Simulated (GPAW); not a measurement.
Runs of GPAW 26.7.0 on TiTe. The structure is cubic, space group Fm-3m (No. 225). Conventional cell: a = 6.100 Å, b = 6.100 Å, c = 6.100 Å, α = 90.00°, β = 90.00°, γ = 90.00°. Around Ti (site symmetry m-3m) lie 6 Te at 3.05 Å. Around Te (site symmetry m-3m) lie 6 Ti at 3.05 Å. The cell comes from a database or a generator and needn't be the stable form of this composition.

| task | level | potentials or basis | U | cell | k mesh | cutoff (eV) | maxiter | optimizer | fmax | max steps | convergence | gap on the mesh (eV) | pressure (GPa) | relaxed volume (Å³/atom) |
| --- | --- | --- | --- | --- | --- | --- | --- | --- | --- | --- | --- | --- | --- | --- |
| single point | r2SCAN+U | GPAW PAW data sets (gpaw-data 1.2.1), pw | Ti d U = 8 eV | as given | 8 × 8 × 8 | 600 | 150 | - | - | - | - | none | -9.1 | - |
| single point | r2SCAN+U | GPAW PAW data sets (gpaw-data 1.2.1), pw | Ti d U = 4 eV | as given | 8 × 8 × 8 | 600 | 150 | - | - | - | - | none | (a) | - |
| relaxation of cell and atoms | PBE | GPAW PAW data sets (gpaw-data 1.2.1), pw | - | relaxed | 6 × 6 × 6 | 600 | 150 | BFGS | 0.02 eV/Å | 60 | density=1e-05 forces=0.0001 | none | 0.0 | 22.46 |
| relaxation of cell and atoms | BLYP+D3(BJ) | PAW data sets generated in the run's folder for this functional, pw | - | relaxed | 8 × 8 × 8 | 600 | 150 | BFGS | 0.02 eV/Å | 60 | density=1e-05 forces=0.0001 | none | -0.1 | 21.29 |
| single point | r2SCAN+U | GPAW PAW data sets (gpaw-data 1.2.1), pw | Ti d U = 2 eV | as given | 8 × 8 × 8 | 600 | 150 | - | - | - | - | none | (b) | - |
| relaxation of cell and atoms | PBE | GPAW PAW data sets (gpaw-data 1.2.1), pw | - | relaxed | 8 × 8 × 8 | 600 | 150 | BFGS | 0.02 eV/Å | 60 | density=1e-05 forces=0.0001 | none | 0.0 | 22.43 |
| single point | PBE+U | JTH PAW 2.0, PBE, pw | Ti d U = 6 eV | as given | 6 × 6 × 6 | 450 | 120 | - | - | - | default | none | -8.0 | - |
| relaxation of cell and atoms | PBE+D3M(BJ) | GPAW PAW data sets (gpaw-data 1.2.1), pw | - | relaxed | 8 × 8 × 8 | 600 | 150 | BFGS | 0.02 eV/Å | 60 | density=1e-05 forces=0.0001 | none | 0.0 | (d) |
| relaxation of cell and atoms | BLYP+D4 | PAW data sets generated in the run's folder for this functional, pw | - | relaxed | 8 × 8 × 8 | 600 | 150 | BFGS | 0.02 eV/Å | 60 | density=1e-05 forces=0.0001 | none | 0.0 | 22.40 |
| relaxation of cell and atoms | BLYP | PAW data sets generated in the run's folder for this functional, pw | - | relaxed | 8 × 8 × 8 | 600 | 150 | BFGS | 0.02 eV/Å | 60 | density=1e-05 forces=0.0001 | none | 0.0 | (c) |
| relaxation of cell and atoms | RPBE | the program's PAW data sets (release 1.2.1) made for this functional, pw | - | relaxed | 8 × 8 × 8 | 600 | 150 | BFGS | 0.02 eV/Å | 60 | density=1e-05 forces=0.0001 | none | -0.1 | 23.11 |
| single point | r2SCAN+U | GPAW PAW data sets (gpaw-data 1.2.1), pw | Ti d U = 3 eV | as given | 8 × 8 × 8 | 600 | 150 | - | - | - | - | none | -10.5 | - |

Alike in all rows: no spin polarisation; smearing fermi-dirac 0.05 eV.

**Question.** Estimate the missing entries.

**Answer.** (a) -10.2; (b) -10.9; (c) 23.99; (d) 18.99.

Caveats: the real-space grid changes only in steps as the cell moves (some runs); the volume moved by over 15 % at a fixed basis, so the end points are rough (some runs); U without spin polarisation on a metal has little footing (some runs); the U is typed as a test and isn't derived for this compound (some runs); the PAW data sets were made with another functional, which shifts forces and pressure a little (some runs); pairwise dispersion overbinds metals, which lowers pressure and volume (some runs); the cutoff is short for stress and forces, so pressures can be off by a GPa or more (some runs).

A k mesh can miss the band edges, and the runs leave out spin-orbit coupling on Te.

A gap of «none» marks a metal or a gap under the smearing width.

Not every run made on this cell is shown here.

Cost: 12 timed runs behind this (inputs of 2 atoms) needed 8.4 s to 2.3 min of wall time each (median 70 s), on one thread of various Arm Neoverse and Intel Xeon processors. Of these: PBE+U single point, 8.4 s; BLYP cell relaxation, 65 s; BLYP+D3(BJ) cell relaxation, 68 s; RPBE cell relaxation, 74 s; PBE cell relaxation (2 runs), 62 to 90 s each; BLYP+D4 cell relaxation, 2.3 min. This isn't a like-for-like benchmark. The hosts were shared, so the times are rough.
